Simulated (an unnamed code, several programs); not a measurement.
An ordered 4-atom cell of CdSnAs2 on the zincblende lattice (R3m), relaxed with r2SCAN in the unnamed code (plane waves, PAW): space group R3m (No. 160), trigonal; a = 4.344 Å, c = 21.037 Å in the conventional setting, 28.66 Å³ an atom. Around Cd lie 4 As at 2.58–2.77 Å; around Sn lie 4 As at 2.56–2.73 Å; around As lie 1 Sn at 2.56 Å and 3 Cd at 2.58 Å; around As lie 3 Sn at 2.73 Å and 1 Cd at 2.77 Å. The cell was then scaled with its shape and fractional coordinates held, which makes it stiffer than a relaxed compression. These are computed values for a spin-unpolarised cell that may be hypothetical; none is a measurement.

```csv
V (Å³/atom),E (meV/atom)
26.936,19.57
28.655,0.00
29.515,4.19
30.374,15.76
```

Task: Pass a cubic E = c₀ + c₁u + c₂u² + c₃u³, with u = V − 28.870 Å³, through these points.

Result: c₀ = 0.27, c₁ = +2.529, c₂ = 5.734, c₃ = -0.3788 (meV and Å³).

Task: Where is the minimum, and what bulk modulus follows?

Result: dE/du = 0 at u = -0.216, so V₀ = 28.65 Å³. B = V₀ d²E/dV² = 28.65 × (2c₂ + 6c₃u) = 28.65 × 11.958 = 343 meV/Å³, and 1 meV/Å³ is 0.16022 GPa: 55 GPa. A third-order Birch-Murnaghan fit to all five points gives 28.65 Å³ and 54 GPa.

Task: Predict the energy and the pressure at the withheld volume, 27.795 Å³.

Result: With u = -1.075: E ≈ 4.65 meV and P = −dE/dV ≈ +1.78 GPa. The run gives 4.59 meV and, from its stress, +1.77 GPa.

Cost: 5 of the runs behind this (r2SCAN single point; inputs of 4 atoms) needed 16 to 18 s of wall time each (median 18 s), on 2 threads of Arm Neoverse V1. Launch command: `dft run input.yaml --threads 2 --pin off --max-ram 2764MiB --backend cpu --events-out ev --progress --plain --runs-dir out`. The hosts were shared, and the unnamed code was a development build.
